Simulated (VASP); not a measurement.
# Si2Ni in VASP: relaxation of the atoms with PBE+D3(BJ)

Aim: the relaxation of the atoms of Si2Ni with PBE+D3(BJ).

Everything below comes from runs of VASP 6.6.1. Logs are shortened: lines on timing, memory, paths and dates and some standing lists are left out, and cuts for length are marked.

## Step 1: The structure

The cell holds a slab with vacuum, 6 atoms: a = 3.832 Å, b = 3.832 Å, c = 30.479 Å, α = 90.00°, β = 90.00°, γ = 120.00°.

The cell was built by a generator and needn't be a form met in nature.

## Step 2: Relaxation of the atoms, PBE+D3(BJ)

File INCAR:

```
SYSTEM = Si2Ni
PREC = Accurate
ENCUT = 520
EDIFF = 1E-6
ISMEAR = 1
SIGMA = 0.1
LREAL = .False.
LASPH = .True.
NELM = 120
ALGO = Normal
ISIF = 2
LWAVE = .False.
LCHARG = .False.
LDIPOL = .True.
IDIPOL = 3
DIPOL = 0.5 0.5 0.500
GGA = PE
IVDW = 12
IBRION = 2
NSW = 90
EDIFFG = -0.02
KPAR = 2
```

File KPOINTS:

```
Automatic mesh
0
Gamma
  10 10 1
  0 0 0
```

File POSCAR:

```
Si2Ni
1.0
    3.8324339100      0.0000000000      0.0000000000
   -1.9162169100      3.3189851700      0.0000000000
    0.0000000000      0.0000000000     30.4785902100
Si Ni
4 2
Direct
    0.6666670000      0.3333330000      0.4243921200
    0.0000000000      1.0000000000      0.4747995600
    0.3333340000      0.6666660000      0.5252037200
    0.6666670000      0.3333330000      0.5756078800
    0.3333340000      0.6666660000      0.4495942000
    0.0000000000      1.0000000000      0.5504025200
```

Potentials or basis: VASP PAW PBE potentials, release 64 (Si, Ni).

The run is started by

```console
> cat potpaw_PBE.64/Si/POTCAR potpaw_PBE.64/Ni/POTCAR > POTCAR
> mpirun -np 2 vasp_std > vasp.out
```

OUTCAR:

```text
SYSTEM = Si2Ni
   PREC = Accurate
   ENCUT = 520
   EDIFF = 1E-6
   ISMEAR = 1
   LREAL = .False.
   LASPH = .True.
   NELM = 120
   ISIF = 2
   GGA = PE
   IVDW = 12
   IBRION = 2
   NSW = 90
   EDIFFG = -0.02
 IVDW          = 12

 ion  position               nearest neighbor table
   1  0.667  0.333  0.424-   5 2.34   5 2.34   5 2.34   2 2.69   2 2.69   2 2.69
   2  0.000  0.000  0.475-   6 2.30   5 2.34   5 2.34   5 2.34   3 2.69   3 2.69   3 2.69   1 2.69
                             1 2.69   1 2.69
   3  0.333  0.667  0.525-   5 2.30   6 2.34   6 2.34   6 2.34   4 2.69   2 2.69   2 2.69   4 2.69
                             4 2.69   2 2.69
   4  0.667  0.333  0.576-   6 2.34   6 2.34   6 2.34   3 2.69   3 2.69   3 2.69
   5  0.333  0.667  0.450-   3 2.30   1 2.34   1 2.34   1 2.34   2 2.34   2 2.34   2 2.34
   6  0.000  0.000  0.550-   2 2.30   3 2.34   3 2.34   3 2.34   4 2.34   4 2.34   4 2.34

  LATTYP: Found a hexagonal cell.
 ALAT       =     3.8324339100
 C/A-ratio  =     7.9528025599

  Lattice vectors:

 A1 = (   3.8324339100,   0.0000000000,   0.0000000000)
 A2 = (  -1.9162169100,   3.3189851700,   0.0000000000)
 A3 = (   0.0000000000,   0.0000000000,  30.4785902100)

Analysis of symmetry for initial positions (statically):
=====================================================================
 Subroutine PRICEL returns:
 Original cell was already a primitive cell.

 Routine SETGRP: Setting up the symmetry group for a
 hexagonal supercell.

 Subroutine GETGRP returns: Found 12 space group operations
 (whereof  6 operations were pure point group operations)
 out of a pool of 24 trial point group operations.

The static configuration has the point symmetry C_3v.
 The point group associated with its full space group is D_3d.

Analysis of symmetry for dynamics (positions and initial velocities):
=====================================================================
 Subroutine PRICEL returns:
 Original cell was already a primitive cell.

 Routine SETGRP: Setting up the symmetry group for a
 hexagonal supercell.

 Subroutine GETGRP returns: Found 12 space group operations
 (whereof  6 operations were pure point group operations)
 out of a pool of 24 trial point group operations.

The dynamic configuration has the point symmetry C_3v.
 The point group associated with its full space group is D_3d.

 Subroutine INISYM returns: Found 12 space group operations
 (whereof  6 operations are pure point group operations),
 and found     1 'primitive' translations

----------------------------------------------------------------------------------------

                                     Primitive cell

  volume of cell :     387.6813

  direct lattice vectors                    reciprocal lattice vectors
     3.832433910  0.000000000  0.000000000     0.260930788  0.150648455  0.000000000
    -1.916216910  3.318985170  0.000000000     0.000000000  0.301296917  0.000000000
     0.000000000  0.000000000 30.478590210     0.000000000  0.000000000  0.032809917

  length of vectors
     3.832433910  3.832433927 30.478590210     0.301296919  0.301296917  0.032809917

  position of ions in fractional coordinates (direct lattice)
     0.666667000  0.333333000  0.424392120
     0.000000000  0.000000000  0.474799560
     0.333334000  0.666666000  0.525203720
     0.666667000  0.333333000  0.575607880
     0.333334000  0.666666000  0.449594200
     0.000000000  0.000000000  0.550402520

  ion indices of the primitive-cell ions
   primitive index   ion index
                 1           1
                 2           2
                 3           3
                 4           4
                 5           5
                 6           6

----------------------------------------------------------------------------------------

 KPOINTS: Automatic mesh

Automatic generation of k-mesh.
 Grid dimensions read from file:
 generate k-points for:   10   10    1

 Generating k-lattice:

  Cartesian coordinates                     Fractional coordinates (reciprocal lattice)
     0.026093079  0.015064846  0.000000000     0.100000000  0.000000000  0.000000000
     0.000000000  0.030129692  0.000000000     0.000000000  0.100000000  0.000000000
     0.000000000  0.000000000  0.032809917     0.000000000  0.000000000  1.000000000

  Length of vectors
     0.030129692  0.030129692  0.032809917

  Shift w.r.t. Gamma in fractional coordinates (k-lattice)
     0.000000000  0.000000000  0.000000000

 Subroutine IBZKPT returns following result:
 ===========================================

 Found     14 irreducible k-points:

 Following reciprocal coordinates:
            Coordinates               Weight
  0.000000  0.000000  0.000000      1.000000
  0.100000 -0.000000  0.000000      6.000000
  0.200000 -0.000000  0.000000      6.000000
  0.300000 -0.000000  0.000000      6.000000
  0.400000 -0.000000  0.000000      6.000000
  0.500000 -0.000000  0.000000      3.000000
  0.100000  0.100000  0.000000      6.000000
  0.200000  0.100000  0.000000     12.000000
  0.300000  0.100000  0.000000     12.000000
  0.400000  0.100000  0.000000     12.000000
  0.200000  0.200000  0.000000      6.000000
  0.300000  0.200000  0.000000     12.000000
  0.400000  0.200000  0.000000      6.000000
  0.300000  0.300000  0.000000      6.000000
   k-points           NKPTS =     14   k-points in BZ     NKDIM =     14   number of bands    NBANDS=     22
   number of dos      NEDOS =    301   number of ions     NIONS =      6
   total plane-waves  NPLWV = 216000
   dimension x,y,z NGX =    30 NGY =   30 NGZ =  240
   dimension x,y,z NGXF=    60 NGYF=   60 NGZF=  480
   ions per type =               4   2
   NGX,Y,Z   is equivalent  to a cutoff of  13.01, 13.01, 13.09 a.u.
   NGXF,Y,Z  is equivalent  to a cutoff of  26.03, 26.03, 26.18 a.u.
 SYSTEM =  Si2Ni
   PREC   = accura    normal or accurate (medium, high low for compatibility)
   ISTART =      0    job   : 0-new  1-cont  2-samecut
   ICHARG =      2    charge: 1-file 2-atom 10-const
   ISPIN  =      1    spin polarized calculation?
   LNONCOLLINEAR =      F non collinear calculations
   LSORBIT =      F    spin-orbit coupling
   LASPH  =      T    aspherical Exc in radial PAW
   ENCUT  =  520.0 eV  38.22 Ry    6.18 a.u.   7.13  7.13 56.67*2*pi/ulx,y,z
   NELM   =    120;   NELMIN=  2; NELMDL= -5     # of ELM steps
   EDIFF  = 0.1E-05   stopping-criterion for ELM
   LREAL  =      F    real-space projection
   EDIFFG = -.2E-01   stopping-criterion for IOM
   NSW    =     90    number of steps for IOM
   IBRION =      2    ionic relax: 0-MD 1-quasi-New 2-CG
   NFREE  =      1    steps in history (QN), initial steepest desc. (CG)
   ISIF   =      2    stress and relaxation
   ISYM   =      2    0-nonsym 1-usesym 2-fastsym
   POTIM  = 0.5000    time-step for ionic-motion
   TEBEG  =    0.0;   TEEND  =   0.0 temperature during run
   PSTRESS=    0.0 pullay stress
   NELECT =      36.0000    total number of electrons
   NUPDOWN=      -1.0000    fix difference up-down
   EMIN   =  10.00;   EMAX   =-10.00  energy-range for DOS
   EFERMI =   0.00;   METHOD = LEGACY
   ISMEAR =     1;   SIGMA  =   0.10  broadening in eV -4-tet -1-fermi 0-gaus
   EFERMI_NEDOS =   21; number of points for ismear=-14 and -15
   IALGO  =     38    algorithm
   IMIX   =      4    mixing-type and parameters
     AMIX     =   0.40;   BMIX     =  1.00
     AMIX_MAG =   1.60;   BMIX_MAG =  1.00
  volume/ion in A,a.u.               =      64.61       436.03
  Fermi-wavevector in a.u.,A,eV,Ry     =   0.741340  1.400929  7.477556  0.549585
  Thomas-Fermi vector in A             =   1.835957
   LORBIT       =      0    0 simple, 1 ext, 2 COOP (PROOUT), +10 PAW based schemes
   GGA     = PE    functional components
   LHFCALC =     F    Hartree Fock is set to
   AEXX    =    0.0000 exact exchange contribution
   IVDW    =    12    specifies the selected vdW correction
   LEPSILON=     F    determine dielectric tensor
   LRPA    =     F    only Hartree local field effects (RPA)
 conjugate gradient relaxation of ions
 non-spin polarized calculation
 Methfessel and Paxton  Order N= 1 SIGMA  =   0.10
  energy-cutoff  :      520.00
  volume of cell :      387.68
 maximum number of plane-waves:     10485
 NGX is ok and might be reduce to    30
   NGX = 15   NGY = 15   NGZ =113

 dipolmoment           0.000000      0.000000      0.000004 electrons x Angstroem

--------------------------------------- Ionic step        1  -------------------------------------------

 number of electron      35.9999989 magnetization

 Free energy of the ion-electron system (eV)
  ---------------------------------------------------
  ext. energy  EPLUGINS =         0.00000000
  ---------------------------------------------------
  free energy    TOTEN  =       -33.01726119 eV

  energy without entropy =      -33.01255431  energy(sigma->0) =      -33.01569223

------------------------ aborting loop because EDIFF is reached ----------------------------------------

 Edisp (eV)   -1.78115

 E8    (eV) :    -0.7860

  FORCE on cell =-STRESS in cart. coord.  units (eV):
  Direction    XX          YY          ZZ          XY          YZ          ZX
  --------------------------------------------------------------------------------------
  -------------------------------------------------------------------------------------
  Total      -3.66651    -3.66651    -1.07699    -0.00000     0.00000     0.00000
  in kB     -15.15267   -15.15267    -4.45089    -0.00000     0.00000     0.00000
  external pressure =      -11.59 kB  Pullay stress =        0.00 kB
[... 289 lines left out ...]
  energy  without entropy=      -34.8656599165  energy(sigma->0) =      -34.86982296

--------------------------------------- Ionic step        8  -------------------------------------------

 number of electron      35.9999991 magnetization

 dipolmoment           0.000000      0.000000     -0.000034 electrons x Angstroem

 Free energy of the ion-electron system (eV)
  ---------------------------------------------------
  ext. energy  EPLUGINS =         0.00000000
  ---------------------------------------------------
  free energy    TOTEN  =       -33.07002029 eV

  energy without entropy =      -33.06396206  energy(sigma->0) =      -33.06800088

 E-fermi :  -1.5145     XC(G=0):  -2.9475

 val. band max:       -1.5464307991   @ k =   0.4000  -0.0000   0.0000
 cond. band min:      -1.5035018983   @ k =   0.2000  -0.0000   0.0000
 fundamental gap:      0.0429289007
 Fermi energy:        -1.5145407375

 k-point     1 :       0.0000    0.0000    0.0000
  band No.  band energies     occupation
      1     -14.5764      2.00000
      2     -12.7002      2.00000
      3      -8.9728      2.00000
      4      -6.3399      2.00000
      5      -6.3399      2.00000
      6      -6.1547      2.00000
[... 339 lines left out ...]
     21       1.2961      0.00000
     22       1.9088      0.00000

------------------------ aborting loop because EDIFF is reached ----------------------------------------

 vacuum level on the upper side and lower side of the slab       (xc-potential included)        -0.150        -0.149

 Edisp (eV)   -1.80230

 E8    (eV) :    -0.7960

  FORCE on cell =-STRESS in cart. coord.  units (eV):
  Direction    XX          YY          ZZ          XY          YZ          ZX
  --------------------------------------------------------------------------------------
  -------------------------------------------------------------------------------------
  Total      -1.93547    -1.93547     0.05002    -0.00000     0.00000     0.00000
  in kB      -7.99876    -7.99876     0.20674    -0.00000     0.00000     0.00000
  external pressure =       -5.26 kB  Pullay stress =        0.00 kB
[... 21 lines left out ...]
  FREE ENERGIE OF THE ION-ELECTRON SYSTEM (eV)
  ---------------------------------------------------
  free  energy   TOTEN  =       -34.8723206752 eV

  energy  without entropy=      -34.8662624454  energy(sigma->0) =      -34.87030127

 reached required accuracy - stopping structural energy minimisation

 vacuum level on the upper side and lower side of the slab         2.833         2.834
```

Run time: 8.2 min. Hardware: 2 MPI ranks of Intel Xeon Platinum 8559C (Emerald Rapids), shared host; peak memory 0.6 GiB.

What came out:

- Free energy: -34.8723 eV
- Energy gained by relaxing: 12.3 meV/atom
- Ionic steps: 8
- Largest force after relaxing: 0.013 eV/Å
- Band gap on the k mesh: none (metal or under the smearing width)
- Dispersion energy per atom: -0.300 eV

Forces in eV/Å, atoms in the order of the input:
```
Si   0.000  0.000  0.013
Si   0.000  0.000 -0.011
Si   0.000  0.000  0.011
Si   0.000  0.000 -0.013
Ni   0.000  0.000 -0.013
Ni   0.000  0.000  0.013
```

The path:
```csv
step,energy change (eV),largest force (eV/Å),pressure (GPa)
1,0.0000,0.5015,-1.16
2,-0.0380,0.3401,-1.07
3,-0.0564,0.2840,-0.92
4,-0.0568,0.2550,-0.96
5,-0.0659,0.1512,-0.81
6,-0.0721,0.0796,-0.59
7,-0.0735,0.0333,-0.57
8,-0.0739,0.0131,-0.53
```

Final structure:
```yaml
crystal:
  lattice:
    - [3.83243, 0.00000, 0.00000]
    - [-1.91622, 3.31899, 0.00000]
    - [0.00000, 0.00000, 30.47859]
  atoms:
    - { symbol: Si, position: [0.66667, 0.33333, 0.42784] }
    - { symbol: Si, position: [0.00000, 0.00000, 0.47325] }
    - { symbol: Si, position: [0.33333, 0.66667, 0.52675] }
    - { symbol: Si, position: [0.66667, 0.33333, 0.57216] }
    - { symbol: Ni, position: [0.33333, 0.66667, 0.45021] }
    - { symbol: Ni, position: [0.00000, 0.00000, 0.54979] }
```
